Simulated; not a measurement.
All numbers below come from DFT PBE, scalar-relativistic, plane waves, PAW. All cells share a 420 eV cutoff and Γ-centred k meshes spaced about 0.3 Å⁻¹ or finer (0.25 for metals, 2π included). These runs have no spin polarisation.

Temperature and zero-point effects are left out.

Compare these two cells of Zn3CuS4, each relaxed at this level.

A.

```yaml
crystal:
  lattice:
    - [5.38793, 0.00000, 0.00000]
    - [0.00000, 5.38793, 0.00000]
    - [0.00000, 0.00000, 5.38793]
  atoms:
    - { symbol: Zn, position: [0.50000, 0.50000, 0.00000] }
    - { symbol: Zn, position: [0.50000, 0.00000, 0.50000] }
    - { symbol: Zn, position: [0.00000, 0.50000, 0.50000] }
    - { symbol: Cu, position: [0.00000, 0.00000, 0.00000] }
    - { symbol: S, position: [0.75400, 0.75400, 0.24600] }
    - { symbol: S, position: [0.75400, 0.24600, 0.75400] }
    - { symbol: S, position: [0.24600, 0.75400, 0.75400] }
    - { symbol: S, position: [0.24600, 0.24600, 0.24600] }
```

B.

```yaml
crystal:
  lattice:
    - [5.05266, 0.00000, 0.00000]
    - [0.00000, 5.05266, 0.00000]
    - [0.00000, 0.00000, 5.05266]
  atoms:
    - { symbol: Zn, position: [0.00000, 0.50000, 0.50000] }
    - { symbol: Zn, position: [0.50000, 0.00000, 0.50000] }
    - { symbol: Zn, position: [0.50000, 0.50000, 0.00000] }
    - { symbol: Cu, position: [0.00000, 0.00000, 0.00000] }
    - { symbol: S, position: [0.50000, 0.00000, 0.00000] }
    - { symbol: S, position: [0.00000, 0.00000, 0.50000] }
    - { symbol: S, position: [0.00000, 0.50000, 0.00000] }
    - { symbol: S, position: [0.50000, 0.50000, 0.50000] }
```

**Question.** Which form is favoured at zero pressure, and by what margin per atom?

**Answer.** A is lower, by 229 meV/atom. A has Zn and Cu ordered on zinc blende sites, space group P-43m (No. 215), 19.6 Å³/atom and no gap on its mesh; B has Zn and Cu ordered on rock salt sites, space group Pm-3m (No. 221), 16.1 Å³/atom and no gap. Counting S atoms around Cu and Zn (those within 1.25 times the shortest such distance or 1.15 times the sum of covalent radii, 1.27 where that leaves under three), A has Zn 4, Cu 4 and B has Zn 6, Cu 6. The lower one is the more open, so pressure narrows the difference. Both come from trial cells of a structure search.

In P-43m, Pm-3m an odd number of electrons in the primitive cell allows no gap without spin; a larger cell or a magnetic state could open one. No Hubbard U is applied to the 3d shell of Cu. Trial moments fell under 0.15 μB along the way in P-43m; another start might hold them. With atoms moved at random, A came back. B had no clear such test and can be a saddle point.

Wall-clock times, where recorded: PBE cell relaxation (3 runs, 8 atoms), 21 to 46 s each on one thread; PBE phonon run, 2.1 min on 3 threads. They ran on Intel Xeon Platinum 8375C (Ice Lake). Launch command of the longest: `dft run input.yaml --threads 3 --pin off --max-ram 7680MiB --backend cpu --events-out ev --progress --plain --runs-dir out`. This isn't a like-for-like benchmark. The hosts were shared, so the times are rough. The program was a development build.
